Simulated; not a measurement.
A crystal relaxed with r2SCAN has space group R-3m:H (No. 166) and a = 4.012 Å, c = 20.077 Å.

```
atom  site       x       y       z
  Xx    3a  0.0000  0.0000  0.0000
  Se    3b  0.6667  0.3333  0.8333
  Sr    6c  0.3333  0.6667  0.9301
```

r2SCAN gives an indirect gap of 2.38 eV, from Γ to F; the least direct gap is 2.89 eV at Γ. The PBE gap is indirect, 1.97 eV (Γ to F), below the direct gap of 2.31 eV at Γ. Meshes: r2SCAN 8×8×8, PBE 8×8×8.

Problem. Which element is Xx?
A. S
B. O
C. Te

Solution. B. Xx is O: an ordered 4-atom cell of Sr2SeO on the rocksalt lattice (R-3m). Around O lie 6 Sr at 2.71 Å; around Se lie 6 Sr at 3.02 Å; around Sr lie 3 O at 2.71 Å and 3 Se at 3.02 Å.

The calculation is spin-unpolarised, and the structure need not be a phase that has been made.

The runs are scalar-relativistic, without spin-orbit coupling.

Cost: 4 timed runs behind this (inputs of 4 atoms) took 20 to 89 s of wall time each, on 2 threads of Intel Xeon at 2.5 GHz (Skylake/Cascade Lake). The hosts were shared, so the times are rough. The program was a development build.
